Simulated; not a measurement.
**Phonon dispersion of CsH**

Method: DFT PBE, scalar-relativistic, plane waves, PAW. Cutoff 420 eV, 6×6×2 k-points (Γ-centred), fixed occupations. No spin polarisation. Phonons by linear response, acoustic sum rule imposed.

Equilibrium structure at this level:
```
CELL_PARAMETERS angstrom
4.48147 0.00000 0.00000
-2.24074 3.88107 0.00000
0.00000 0.00000 15.12220
ATOMIC_POSITIONS crystal
Cs 0.00000 0.00000 0.00000
Cs 0.33333 0.66667 0.25000
Cs 0.00000 0.00000 0.50000
Cs 0.66667 0.33333 0.75000
H 0.66667 0.33333 0.12443
H 0.66667 0.33333 0.37557
H 0.33333 0.66667 0.62443
H 0.33333 0.66667 0.87557
```

It was reached by relaxing an invented guess, and it needn't be the stable form of this composition. Spin–orbit coupling is left out, which matters for heavy elements. The q mesh is coarse, so values between its points are rough. Modes under 40 cm⁻¹ are poorly fixed.

Force constants from linear response on a 2×2×1 q mesh.

Problem. Is the structure dynamically stable on the q mesh?

Solution. Yes, on this mesh: no mode is imaginary.

Problem. Give the frequencies (cm⁻¹) at the zone-boundary points of high symmetry (interpolated where a point lies off the q mesh).

Solution.
```csv
point,q,frequencies
M,0.500 0.000 0.000,36 36 36 40 41 41 45 45 59 63 63 67 387 390 408 422 440 441 462 480 489 562 573 662
K,0.333 0.333 0.000,39 40 40 44 49 49 54 54 56 57 57 59 412 412 432 478 478 481 483 483 511 519 519 540
A,0.000 0.000 0.500,14 14 14 14 26 26 35 35 35 35 62 62 370 370 370 370 422 422 422 422 672 672 682 682
L,0.500 0.000 0.500,36 36 40 40 40 40 44 44 61 61 65 65 395 395 421 421 434 434 485 485 488 488 638 638
H,0.333 0.333 0.500,40 40 42 42 51 51 52 52 57 57 58 58 417 417 452 452 460 460 498 498 516 516 530 530
```

Cost: the PBE phonon run behind this took 8.5 min on one thread of Intel Xeon Platinum 8259CL (Skylake/Cascade Lake), with a peak memory of 1.4 GiB. The command was `dft run input.yaml --threads 1 --pin off --max-ram 2048MiB --backend cpu --events-out ev --progress --plain --runs-dir out`. The host was shared, and the program was a development build.
